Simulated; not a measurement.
# PtS (Fm-3m): reference runs

Reference runs on PtS: the cell as given.

All numbers are computed with an electronic-structure code; they aren't measurements. Logs are shortened: lines on timing, memory, paths and dates and some standing lists are left out, and cuts for length are marked.

## (1) Starting point

It takes space group Fm-3m (No. 225, cubic). Conventional cell: a = 5.335 Å, b = 5.335 Å, c = 5.335 Å, α = 90.00°, β = 90.00°, γ = 90.00°. Around Pt (site symmetry m-3m) lie 6 S at 2.67 Å. S (site symmetry m-3m) has 6 Pt at 2.67 Å as nearest neighbours.

The cell comes from a database or a generator and needn't be the stable form of this composition.

## (2) Single point, PBE

input.yaml reads:

```yaml
crystal:
  lattice:
    - [0.0, 2.66755018, 2.66755018]
    - [2.66755018, 0.0, 2.66755018]
    - [2.66755018, 2.66755018, 0.0]
  atoms:
    - { symbol: Pt, position: [0.5, 0.5, 0.5] }
    - { symbol: S, position: [0.0, 0.0, 0.0] }
kpoints:
  mp_grid: { grid: [9, 9, 9] }
scf:
  occupations: { method: fermi_dirac, width: 0.05 }
hamiltonian:
  xc: pbe
  pseudopotentials: { kind: all_electron, lapw: { basis_error: 0.001 } }
output:
  forces: true
  stress: true
  eigenvalues: true
  populations: true
```

Potentials or basis: all-electron LAPW, scalar-relativistic.

Started as:

```console
dft run input.yaml --threads 1 --pin off --max-ram 3072MiB --backend cpu --events-out ev --progress --plain --runs-dir out
```

The program printed:

```text
Warning: RAYON_NUM_THREADS=1 ignored (pool sized by the plan → 1); use --threads N
Pt: projections on atomic orbitals take those of the free atom 1s2 2s2 2p6 3s2 3p6 3d10 4s2 4p6 4d10 4f14 5s2 5p6 5d9 6s1, of charge +0.00 (hamiltonian.pseudopotentials.projection_atoms)
S: projections on atomic orbitals take those of the free atom 1s2 2s2 2p6 3s2 3p4, of charge +0.00 (hamiltonian.pseudopotentials.projection_atoms)
LAPW: plane waves up to 7.618 Å⁻¹, error target 1.0e-3 eV per atom; small_component_spin mean_spin; S in spheres of 1.157 Å, 14 of its electrons in bands, Dirac shells []; Pt in spheres of 1.511 Å, 42 of its electrons in bands, Dirac shells [] (how accurate: hamiltonian.pseudopotentials.lapw.basis_error, Limitations)
Engine: dft, aarch64-unknown-linux-gnu
Pseudopotentials: kind: all_electron
Pseudopotential: Pt, LAPW, valence charge 42, lapw/all_electron/scalar/gaussian/Pt, Koelling and Harmon's equation, gaussian nucleus
Pseudopotential: S, LAPW, valence charge 14, lapw/all_electron/scalar/gaussian/S, Koelling and Harmon's equation, gaussian nucleus
Functional definition: PBE
  parameter kappa = 0.804
  parameter beta = 0.06672455060314922
  exchange = pbe_x(kappa = kappa, mu = beta*pi^2/3)
  correlation = pbe_c(beta = beta)
Crystal: 2 atoms, lattice volume = 37.964 Å³
Basis set: ecut = 221.12703203642138 eV, 283 PW (Γ), exchange–correlation at level 2
Bands: 34, of which v1, the nominal top of the filled ones, is band 28 counted from 1 (27 counted from 0)
Symmetry: 48 space group operations
Space group: Fm-3m (ITA 225), of the structure as read, at distance tolerance 3.4e-5 Å
k-points: 35 of 729
Non-local potential: Pt, projectors of the file, none
Non-local potential: S, projectors of the file, none
Initial density: superposition of atomic densities (chi_scale 0.1, normalization cell, long waves kept (reshape's long-wave potential 0.00 eV rms))
Initial wavefunctions: plane waves of lowest kinetic energy (no species holds an atomic orbital)
Functional: x = pbe(κ = 0.804, μ = 0.2195149727645171), c = pbe(β = 0.06672455060314922)
iter 1 solved again at ethr=5.60e-4 eV; its pass at ethr=1.00e-1 eV (dr2=3.14e-1 eV) is discarded
SCF iter   1: F=—  HF=-511819.861408 eV  |F-HF|=—  |Δ(HF+E_count)|=         —  Δρ=2.31e-2  dr2=3.14e-1  ethr=5.60e-4  ⟨swp⟩=2.5  Hψ=7443  notcnv=0
preconditioner: auto → LDOS  [metal: Δε(μ)=0.051 eV  Ē_g=10.705 eV  σ=0.050 eV  W_gap=0.24  n_scr=14 (ndim 8)  ℏωp=24.1 eV  f_vac=0.064  D(μ)=1.25/eV (n_scr^D=14)  β→1.0]
iter 2 solved again at ethr=3.22e-5 eV; its pass at ethr=5.60e-4 eV (dr2=1.80e-2 eV) is discarded
SCF iter   2: F=—  HF=-511819.646804 eV  |F-HF|=—  |Δ(HF+E_count)|=   2.15e-1  Δρ=5.84e-3  dr2=1.80e-2  ethr=3.22e-5  ⟨swp⟩=2.0  Hψ=6019  notcnv=0
SCF iter   3: F=—  HF=-511819.595190 eV  |F-HF|=—  |Δ(HF+E_count)|=   5.16e-2  Δρ=2.28e-3  dr2=2.62e-3  ethr=3.22e-5  ⟨swp⟩=3.0  Hψ=3880  notcnv=0
SCF iter   4: F=—  HF=-511819.575908 eV  |F-HF|=—  |Δ(HF+E_count)|=         —  Δρ=6.63e-4  dr2=1.68e-4  ethr=4.68e-6  ⟨swp⟩=2.0  Hψ=3481  notcnv=0
the basis was enlarged: its passes take 631.3 KiB over the memory plan, 1 of 1 planned eigensolver slots
SCF iter   5: F=—  HF=-511819.574613 eV  |F-HF|=—  |Δ(HF+E_count)|=   1.29e-3  Δρ=1.66e-4  dr2=6.66e-6  ethr=3.01e-7  ⟨swp⟩=2.7  Hψ=3527  notcnv=0
SCF iter   6: F=—  HF=-511819.574579 eV  |F-HF|=—  |Δ(HF+E_count)|=   3.48e-5  Δρ=2.62e-5  dr2=1.28e-7  ethr=1.19e-8  ⟨swp⟩=3.0  Hψ=3701  notcnv=0
SCF iter   7: F=-511819.574578 eV  HF=-511819.574578 eV  |F-HF|=2.62e-9  |Δ(HF+E_count)|=   4.24e-7  Δρ=3.86e-6  dr2=2.53e-9  ethr=2.29e-10  ⟨swp⟩=3.0  Hψ=3763  notcnv=0
SCF 1 converged in 7 iterations: F = -511819.574578 eV  dr2 = 2.53e-9
SCF converged after 7 iterations
Free energy (F): -511819.574578 eV
Harris-Foulkes:  -511819.574578 eV  (|F-HF|=2.62e-9)
Internal energy: -511819.566335 eV  (E = F + TS)
E sigma→0 (E₀):  -511819.570457 eV
Entropy (-TS):   -0.008243 eV (-4.121 meV/atom)
Fermi energy:    14.719857 eV
--- Per-component energies (eV) ---
  E_band       = -5026.524924
  E_kinetic    = 579784.596305
  E_xc         = -10388.954985
  E_electrostatic = -1081215.207654  (all electrons and nuclei)
  E_smearing   = -0.008243  (= −TS)
  E_closure    = 0.000000  (closes the sum)
  E_atoms      = -511809.800272  (free atoms, spherical and without spin; not in F)
  Σ components = -511819.574578   (vs F -511819.574578, Δ=0.00e0)
  Basis errors (estimates in eV, not in F): energy 3.8e-4 per atom: plane waves 3.4e-4 (1.9e-4 summed), levels above the bands 1.7e-105, relativity 7.4e-8, radial functions 3.7e-5, core shells 6.0e-9; eigenvalues (radial functions only) 2.6e-6; not estimated: angular momenta, meshes, grids; target (lapw.basis_error) 1.0e-3; muffin-tin radii S 1.157 Å, Pt 1.511 Å
--- Forces (eV/Å), atoms counted from 1 ---
  atom   1  Pt     0.00000000    -0.00000000     0.00000000
  atom   2  S     -0.00000000     0.00000000    -0.00000000
  max |Σ_I F_I| component: 6.38e-30 eV/Å
--- Stress (GPa, compression-positive) ---
      -16.131740       0.000000       0.000000
        0.000000     -16.131740       0.000000
        0.000000       0.000000     -16.131740
  P = ⅓ Tr σ = -16.1317 GPa (-161.317 kbar)
--- Band table (eV; the first three rows and the last of 35) ---
  k-point 0: bands = ["-287.8623", "-287.8623", "-287.7710", "-287.7710", "-287.7710", "-192.0855", "-136.8875", "-136.8875", "-136.8875", "-83.0062", "-51.5783", "-51.5783", "-51.5783", "-51.5267", "-51.5267", "-51.5267", "-51.4620", "-37.2407", "-37.2407", "-37.2407", "0.4825", "12.0704", "12.0704", "12.0935", "12.0935", "12.0935", "12.9412", "12.9412", "12.9412", "15.6532", "25.6546", "25.6546", "25.6546", "25.6716"]
  k-point 1: bands = ["-287.8623", "-287.8623", "-287.7710", "-287.7710", "-287.7710", "-192.0855", "-136.8875", "-136.8875", "-136.8875", "-83.0062", "-51.5783", "-51.5783", "-51.5783", "-51.5267", "-51.5267", "-51.5267", "-51.4620", "-37.2419", "-37.2409", "-37.2409", "0.6027", "11.4204", "11.4204", "11.4394", "12.1844", "12.1844", "12.7742", "13.7384", "13.7384", "16.5711", "24.1210", "25.2702", "25.2702", "26.5948"]
  k-point 2: bands = ["-287.8623", "-287.8623", "-287.7710", "-287.7710", "-287.7710", "-192.0855", "-136.8875", "-136.8875", "-136.8875", "-83.0061", "-51.5783", "-51.5783", "-51.5783", "-51.5267", "-51.5267", "-51.5267", "-51.4620", "-37.2451", "-37.2413", "-37.2413", "0.9339", "10.0500", "10.6632", "10.6632", "12.4353", "12.4353", "12.8735", "14.8991", "14.8991", "18.0599", "22.4102", "23.8605", "23.8605", "26.6887"]
  k-point 34: bands = ["-287.8623", "-287.8623", "-287.7710", "-287.7710", "-287.7710", "-192.0855", "-136.8875", "-136.8875", "-136.8875", "-83.0060", "-51.5783", "-51.5783", "-51.5783", "-51.5268", "-51.5268", "-51.5267", "-51.4619", "-37.2483", "-37.2470", "-37.2446", "1.7503", "9.4199", "10.0347", "10.1673", "12.9811", "13.0656", "13.3994", "13.4163", "14.0307", "18.7905", "22.0688", "22.7834", "23.5220", "27.5120"]
--- Löwdin populations: 2 sites ---
  site symbol       q [e]
     0     Pt     77.6356
     1      S     16.2472
  spilling = 0.001247 (of n_electrons = 94.000000)
```

It took 11 s on 1 thread of Arm Neoverse V1, shared host; peak memory 0.31 GiB.

What came out:

```
Free energy            : -511819.5746 eV
Pressure               : -16.1 GPa
Band gap on the k mesh : none (metal or under the smearing width)
Loewdin charges        : Pt +0.36; S -0.25 e
```

Caveat: the atomic charges don't sum to the cell's charge; so large a pressure means that the cell lies far from this level's equilibrium, or that cutoff or potentials fall short. Spin-orbit coupling is left out, which matters for the levels of Pt.
